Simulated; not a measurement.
Theory: DFT PBE, scalar-relativistic, plane waves, PAW, and for the lanthanide a 4f-in-core norm-conserving potential. All cells share a 630 eV cutoff and Γ-centred k meshes spaced about 0.3 Å⁻¹ or finer (0.25 for metals, 2π included). No spin polarisation in the final relaxations.

All energies are static (0 K, no zero-point motion). All come from trial cells, and lower structures may exist.

Question: Which of these relaxed structures of DySb₂S₃ is the lowest in energy?
A.

```cif
data_structure
_symmetry_space_group_name_H-M 'Cmmm'
_symmetry_Int_Tables_number 65
_cell_length_a 3.6011
_cell_length_b 18.3219
_cell_length_c 4.1583
_cell_angle_alpha 90.000
_cell_angle_beta 90.000
_cell_angle_gamma 90.000
_cell_volume 274.37
loop_
_atom_site_label
_atom_site_type_symbol
_atom_site_symmetry_multiplicity
_atom_site_Wyckoff_symbol
_atom_site_fract_x
_atom_site_fract_y
_atom_site_fract_z
_atom_site_occupancy
Dy1 Dy 2 a 0.00000 0.00000 0.00000 1
Sb1 Sb 4 j 0.00000 0.82491 0.50000 1
S1 S 2 c 0.50000 0.00000 0.50000 1
S2 S 4 i 0.00000 0.64071 0.00000 1
```

B.

```cif
data_structure
_symmetry_space_group_name_H-M 'Immm'
_symmetry_Int_Tables_number 71
_cell_length_a 5.3241
_cell_length_b 6.4793
_cell_length_c 8.9378
_cell_angle_alpha 90.000
_cell_angle_beta 90.000
_cell_angle_gamma 90.000
_cell_volume 308.32
loop_
_atom_site_label
_atom_site_type_symbol
_atom_site_symmetry_multiplicity
_atom_site_Wyckoff_symbol
_atom_site_fract_x
_atom_site_fract_y
_atom_site_fract_z
_atom_site_occupancy
Dy1 Dy 2 b 0.50000 0.00000 0.00000 1
Sb1 Sb 4 i 0.50000 0.50000 0.83063 1
S1 S 4 j 0.00000 0.50000 0.79557 1
S2 S 2 a 0.00000 0.00000 0.00000 1
```

C.

```cif
data_structure
_symmetry_space_group_name_H-M 'P-3m1'
_symmetry_Int_Tables_number 164
_cell_length_a 3.7505
_cell_length_b 3.7505
_cell_length_c 11.9261
_cell_angle_alpha 90.000
_cell_angle_beta 90.000
_cell_angle_gamma 120.000
_cell_volume 145.28
loop_
_atom_site_label
_atom_site_type_symbol
_atom_site_symmetry_multiplicity
_atom_site_Wyckoff_symbol
_atom_site_fract_x
_atom_site_fract_y
_atom_site_fract_z
_atom_site_occupancy
Dy1 Dy 1 b 0.00000 0.00000 0.50000 1
Sb1 Sb 2 d 0.33333 0.66667 0.84030 1
S1 S 2 d 0.33333 0.66667 0.36483 1
S2 S 1 a 0.00000 0.00000 0.00000 1
```

D.

```cif
data_structure
_symmetry_space_group_name_H-M 'R32:H'
_symmetry_Int_Tables_number 155
_cell_length_a 6.4006
_cell_length_b 6.4006
_cell_length_c 11.6996
_cell_angle_alpha 90.000
_cell_angle_beta 90.000
_cell_angle_gamma 120.000
_cell_volume 415.09
loop_
_atom_site_label
_atom_site_type_symbol
_atom_site_symmetry_multiplicity
_atom_site_Wyckoff_symbol
_atom_site_fract_x
_atom_site_fract_y
_atom_site_fract_z
_atom_site_occupancy
Dy1 Dy 3 b 0.33333 0.66667 0.16667 1
Sb1 Sb 6 c 0.33333 0.66667 0.49309 1
S1 S 9 d 0.02336 0.33333 0.33333 1
```

Answer: A. It has space group Cmmm (No. 65); the next, C, with space group P-3m1 (No. 164), lies 29 meV/atom higher. Counting S or Sb atoms around Dy (for each partner element, those within 1.25 times its shortest distance or 1.15 times the sum of covalent radii, where it is the nearest in units of that sum or under 1.3; a plus sign parts groups by distance over the sum of covalent radii), the lowest has Dy 4+8 and the next has Dy 6.

No dispersion correction is applied, so the spacing and binding between layers, chains or molecules are poorly described (P-3m1), and this can change margins and order among such cells. Spin–orbit coupling, which can matter for Sb, is left out. In Cmmm, P-3m1, R32, Immm an odd number of valence electrons (the lanthanide is held trivalent, its 4f shell in the core) allows no gap without spin; another valence of the lanthanide, a larger cell or a magnetic state could open one. Cells relaxed within their symmetry can be saddle points. Some candidate types were left out of the draw beforehand, so a known form may be missing.

The lanthanide is trivalent by construction, without f bands, f moments or other valences.

Timing: 8 of the runs behind this (PBE cell relaxation; inputs of 6 atoms) took 47 s to 9.1 min of wall time each (median 3.4 min), on one thread of Arm Neoverse V2. Launch command: `dft run input.yaml --threads 1 --pin off --max-ram 2816MiB --backend cpu --events-out ev --progress --plain --runs-dir out`. The hosts were shared with other jobs. The program was a development build.
